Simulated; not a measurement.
Run, ThRu₂

Input file of the program:

```yaml
crystal:
  lattice:
    - [0.0, 3.831728, 3.831728]
    - [3.831728, 0.0, 3.831728]
    - [3.831728, 3.831728, 0.0]
  atoms:
    - { symbol: Ru, position: [0.625, 0.625, 0.625] }
    - { symbol: Ru, position: [0.125, 0.625, 0.625] }
    - { symbol: Ru, position: [0.625, 0.625, 0.125] }
    - { symbol: Ru, position: [0.625, 0.125, 0.625] }
    - { symbol: Th, position: [0.0, 0.0, 0.0] }
    - { symbol: Th, position: [0.25, 0.25, 0.25] }
  symmetry: { tolerance: 0.0003 }
kpoints:
  mp_grid: { grid: [6, 6, 6], shift: [0, 0, 0] }
  band_path:
    path:
      - [0.0, 0.0, 0.0]
      - [0.5, 0.0, 0.5]
      - [0.625, 0.25, 0.625]
      - [0.375, 0.375, 0.75]
      - [0.0, 0.0, 0.0]
      - [0.5, 0.5, 0.5]
      - [0.5, 0.25, 0.75]
      - [0.5, 0.0, 0.5]
    npoints: 8
magnetization:
  spin_polarized: false
scf:
  occupations: { method: methfessel_paxton, width: 0.0548 }
  lower_state_search: "off"
  max_iter: 200
hamiltonian:
  pseudopotentials: { kind: paw }
  xc: pbe
basis:
  ecutwfc: 420
  fft_grid_basis: typed
output:
  forces: true
  stress: true
  eigenvalues: true
  bader: true
  populations: true
  elf: true
  write_potential: true
  volumetric_format: npy
  dos:
    e_range: [-12, 8]
    de: 0.05
    projected: { site_lists: { Ru: [Ru], Th: [Th] } }
checkpoint:
  read: saved_state
```

The saved state is an earlier solution for the same cell, perhaps on another mesh. 

Parts of the output:

```
Free energy (F): -49983.8468 eV
Harris-Foulkes:  -49983.8468 eV  (|F-HF|=2.79e-9)
Internal energy: -49983.8439 eV  (E = F + TS)
E sigma→0 (E₀):  -49983.8461 eV
Entropy (-TS):   -0.0029 eV (-0.485 meV/atom)
Fermi energy:    20.1474 eV
--- Per-component energies (eV) ---
  E_band       = -277.5402
  E_kinetic    = 2517.8666
  E_local      = -7320.0679  (includes V_loc(G=0)·N_el)
  E_nonlocal   = 1696.4878
  E_hartree    = 2563.7435
  E_xc         = -1541.2410
  E_vxc        = -1313.9152  (∫ρ·V_xc dr)
  E_paw        = -37944.3089  (= ΣΔE_a)
  E_vpaw       = -985.4030  (= ΣTr[D̂ρ^β])
  E_aug_tail   = -0.0007  (compensation charges beyond the density's cutoff)
  E_ewald      = -9956.3233
  E_smearing   = -0.0029  (= −TS)
--- Forces (eV/Å), atoms counted from 1 ---
  atom   1  Ru     0.0000     0.0000     0.0000
  atom   2  Ru     0.0000     0.0000     0.0000
  atom   3  Ru     0.0000     0.0000     0.0000
  atom   4  Ru     0.0000     0.0000     0.0000
  atom   5  Th     0.0000     0.0000     0.0000
  atom   6  Th     0.0000     0.0000     0.0000
--- Stress (GPa, compression-positive) ---
        0.2099       0.0000       0.0000
        0.0000       0.2099       0.0000
        0.0000       0.0000       0.2099
  P = ⅓ Tr σ = 0.2099 GPa (2.099 kbar)
--- Löwdin populations: 6 sites ---
  site symbol       q [e]
     0     Ru     15.9013
     1     Ru     15.9013
     2     Ru     15.9013
     3     Ru     15.9013
     4     Th     12.0526
     5     Th     12.0526
  spilling = 0.0033 (of n_electrons = 88.0000)
```

Origin: a known structure type with other elements, at an estimated volume, so it need not be a known compound.

Timing: the run behind this (6 atoms in its input) took 40 s (wall time) on one thread (processor not recorded). The program was a development build.
